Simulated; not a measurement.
Level of theory: DFT PBE, scalar-relativistic, plane waves, PAW. Settings: cutoff 420 eV, Γ-centred meshes spaced at most about 0.3 Å⁻¹, and about 0.25 Å⁻¹ or finer for metals (2π included), Gaussian smearing. No spin polarisation.

All energies are static (0 K, no zero-point motion).

Problem. Order these relaxed structures of GeI by energy, lowest first, with the energy over the lowest of them.
A.

Space group P-6m2 (No. 187). a = 3.854 Å, b = 3.854 Å, c = 4.566 Å, α = 90.00°, β = 90.00°, γ = 120.00°
| atom | site | symmetry | x | y | z |
| --- | --- | --- | --- | --- | --- |
| Ge | 1b | -6m2 | 0.0000 | 0.0000 | 0.5000 |
| I | 1e | -6m2 | 0.6667 | 0.3333 | 0.0000 |

B.

Space group Fm-3m (No. 225). a = 6.308 Å, b = 6.308 Å, c = 6.308 Å, α = 90.00°, β = 90.00°, γ = 90.00°
```
atom  site  symmetry       x       y       z
  Ge    4a      m-3m  0.0000  0.0000  0.0000
   I    4b      m-3m  0.5000  0.0000  0.0000
```

C.

Space group Cmcm (No. 63). a = 4.443 Å, b = 13.073 Å, c = 5.478 Å, α = 90.00°, β = 90.00°, γ = 90.00°
```tsv
atom	site	symmetry	x	y	z
Ge	4c	m2m	0.5000	0.5118	0.7500
I	4c	m2m	0.5000	0.8752	0.7500
```

Solution. C (0 meV/atom), A (304 meV/atom), B (352 meV/atom). Forms: C Cmcm; A tungsten carbide type, P-6m2; B rock salt type, Fm-3m. Counting I atoms around Ge (those within 1.25 times the shortest such distance or 1.15 times the sum of covalent radii; the shortest distance is added where it is long for a bond): C has Ge 2; A has Ge 6 from 3.2 Å; B has Ge 6 from 3.2 Å. All come from invented guesses.

Weakly bound directions are ill-defined at this level, which has no dispersion term (Cmcm), and this can change margins and order among such cells. These runs have no spin–orbit coupling, which can matter for I. In P-6m2, Fm-3m an odd number of electrons in the primitive cell allows no gap without spin; a larger cell or a magnetic state could open one. Cells relaxed within their symmetry can be saddle points. Some structure types and database cells were kept out of the candidates from the start, so a known form may be missing.
